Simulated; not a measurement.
An input:

```yaml
crystal:
  lattice:
    - [4.6100449771, 0.0, 0.0]
    - [-2.3050224886, 3.9924160627, 0.0]
    - [0.0, 0.0, 2.4817070208]
  atoms:
    - { symbol: P, position: [0.0, 1.0, 0.0] }
    - { symbol: P, position: [0.3333333333, 0.6666666667, 0.5] }
    - { symbol: P, position: [0.6666666667, 0.3333333333, 0.5] }
hamiltonian:
  xc: blyp
  pseudopotentials:
    kind: paw
    paw:
      P: "pseudopotentials/P.paw"
basis:
  ecutwfc: 420
  fft_grid_basis: typed
kpoints:
  mp_grid: { grid: [9, 9, 14], shift: [0, 0, 0] }
magnetization:
  spin_polarized: false
scf:
  occupations: { method: fermi_dirac, width: 0.1 }
  lower_state_search: "off"
output:
  stress: true
```

and its output:

```
Engine: dft, aarch64-unknown-linux-gnu
Pseudopotentials: kind: paw
Pseudopotential: P, paw, valence charge 5, recommended cutoff 420 eV (normal) 
Functional definition: BLYP
  parameter beta = 0.0042
  parameter a = 0.04918
  parameter b = 0.132
  parameter c = 0.2533
  parameter d = 0.349
  exchange = b88_x(beta = beta)
  correlation = lyp_c(a = a, b = b, c = c, d = d)
Crystal: 3 atoms, lattice volume = 45.676 Å³
Basis set: ecut = 420 eV, 903 PW (Γ), exchange–correlation on 64×64×36 points (8 copies of the dense FFT grid, shifted against one another)
Bands: 12, of which v1, the nominal top of the filled ones, is band 8 counted from 1 (7 counted from 0)
Symmetry: 24 space group operations
Space group: P6/mmm (ITA 191), of the structure as read, at distance tolerance 3.6e-5 Å
k-points: 96 of 1134
Non-local potential: P, projectors of the file, l = 0: 2, l = 1: 2, l = 2: 2
PAW form: soft (Blöchl's): semilocal exchange-correlation on the pseudo side does not see the compensation charge
PAW frozen core: P, regenerated for the run's functional, and the local potential with it (the file was generated under x = pbe(κ = 0.804, μ = 0.2195149727645171), c = pbe(β = 0.06672455060314922))
PAW one-centre angular grid: P, 110 points (default); XC on 64 Gauss nodes
Initial density: superposition of atomic densities (neutral atoms: chi_scale 0, normalization atom), corrected by the library's trained network
Initial wavefunctions: pseudopotential atomic-orbital guess
Functional: x = b88, c = lyp
SCF iter   1: F=—  HF=-2276.101157 eV  |F-HF|=—  |Δ(HF+E_count)|=         —  Δρ=1.07e-2  dr2=5.54e-2  ethr=1.77e-3  ⟨swp⟩=6.6  Hψ=18278  notcnv=0  defer=28
automatic band count: the SCF goes on with 16 bands, as 12 were too few: the levels above may hold too much charge
SCF iter   2: F=—  HF=-2276.085167 eV  |F-HF|=—  |Δ(HF+E_count)|=   1.60e-2  Δρ=6.38e-3  dr2=2.04e-2  ethr=3.69e-4  ⟨swp⟩=1.2  Hψ=2337  notcnv=0  defer=45
SCF iter   3: F=—  HF=-2276.077942 eV  |F-HF|=—  |Δ(HF+E_count)|=   7.22e-3  Δρ=5.38e-4  dr2=1.48e-4  ethr=1.36e-4  ⟨swp⟩=2.6  Hψ=2228  notcnv=0  defer=45
SCF iter   4: F=—  HF=-2276.077911 eV  |F-HF|=—  |Δ(HF+E_count)|=   3.10e-5  Δρ=8.82e-5  dr2=3.14e-6  ethr=9.85e-7  ⟨swp⟩=2.3  Hψ=2124  notcnv=0  defer=45
SCF iter   5: F=—  HF=-2276.077922 eV  |F-HF|=—  |Δ(HF+E_count)|=   1.13e-5  Δρ=1.56e-5  dr2=6.08e-8  ethr=2.09e-8  ⟨swp⟩=2.2  Hψ=2137  notcnv=0  defer=45
SCF iter   6: F=-2276.077922 eV  HF=-2276.077922 eV  |F-HF|=6.50e-10  |Δ(HF+E_count)|=   6.89e-8  Δρ=1.39e-6  dr2=5.63e-10  ethr=4.06e-10  ⟨swp⟩=2.9  Hψ=5028  notcnv=0
SCF 1 converged in 6 iterations: F = -2276.077922 eV  dr2 = 5.63e-10
SCF converged after 6 iterations
Free energy (F): -2276.077922 eV
Harris-Foulkes:  -2276.077922 eV  (|F-HF|=6.50e-10)
Internal energy: -2276.026157 eV  (E = F + TS)
E sigma→0 (E₀):  -2276.052040 eV
Entropy (-TS):   -0.051765 eV (-17.255 meV/atom)
Fermi energy:    10.754170 eV
--- Per-component energies (eV) ---
  E_band       = 68.108280
  E_kinetic    = 209.537089
  E_local      = -72.983159  (includes V_loc(G=0)·N_el)
  E_nonlocal   = 104.990045
  E_hartree    = 12.547261
  E_xc         = -178.905142
  E_vxc        = -174.387263  (∫ρ·V_xc dr)
  E_paw        = -1724.093036  (= ΣΔE_a)
  E_vpaw       = -24.142948  (= ΣTr[D̂ρ^β])
  E_aug_tail   = 0.000011  (compensation charges beyond the density's cutoff)
  E_ewald      = -627.168458
  E_core_change = 0.049232  (= ΣΔE_core)
  E_smearing   = -0.051765  (= −TS)
  E_closure    = 0.000000  (closes the sum)
  Σ components = -2276.077922   (vs F -2276.077922, Δ=0.00e0)
--- Stress (GPa, compression-positive) ---
        6.251338      -0.000000      -0.000000
       -0.000000       6.251338      -0.000000
       -0.000000      -0.000000       6.779835
  P = ⅓ Tr σ = 6.4275 GPa (64.275 kbar)
```

Cost: the BLYP equation of state behind this (3 atoms in its input) needed 2.2 s (wall time) on 2 threads (processor not recorded). The program was a development build.
